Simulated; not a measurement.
CdI2-type IrAs2

Computed with an electronic-structure code (plane waves, PAW, 420 eV cutoff): PBEsol, scalar-relativistic, no spin polarisation, Γ-centred 10×10×6 mesh, 0.05 eV Gaussian smearing. The datasets are the program's generated set soft_2.

```
Ir As
1.0
     3.45317    0.00000    0.00000
    -1.72659    2.99054    0.00000
     0.00000    0.00000    5.12017
Ir As
1 2
Direct
  0.00000 0.00000 0.00000
  0.33333 0.66667 0.29070
  0.66667 0.33333 0.70930
```

This is a trial structure; measured cells of the compound in the Crystallography Open Database are in space group P21/c.

The cell above was scaled in volume, and shape and atoms were relaxed at each volume within its symmetry. Energies are counted from the cell above.

Cell and atoms are those of this level's equilibrium.

```
V (Å³/atom)  ΔE (meV/atom)  P (GPa)
      16.92            9.4      4.4
      17.27            2.3      2.0
      17.63            0.0      0.0
      17.98            2.1     -1.9
      18.33            8.2     -3.4
```

Q: What do the points give for the equilibrium volume, the bulk modulus and its pressure derivative (third-order Birch–Murnaghan)?

A: V0 = 17.63 Å³/atom, B0 = 100 GPa, B0′ isn't fixed: the energies give 3.0, and a fit of the pressures differs by over 0.35.

B0·V0 = 99.9 GPa × 17.63 Å³ = 10.99 eV/atom sets the scale: near the minimum ΔE ≈ ½ B0 V0 x², with x = V/V0 − 1, and a pressure of 1.0 GPa squeezes the volume by about 1 %. At the ends of the curve: x = −4.0 % predicts 8.9 meV/atom and the run gives 9.4; x = +4.0 % predicts 8.7 meV/atom and the run gives 8.2. The lopsidedness is anharmonic: atoms resist being pushed together more than being pulled apart.

These numbers lack spin–orbit coupling. The cell is a metal with an odd number of electrons, and spin polarisation wasn't tried.

Wall time of the runs with 3 atoms in the input, where recorded: PBEsol single point, 7.8 s; PBEsol fixed-volume relaxation (4 runs), 9.3 to 11 s each. They ran on 4 threads (processor not recorded). Each time covers all that its run computed. The program was a development build.
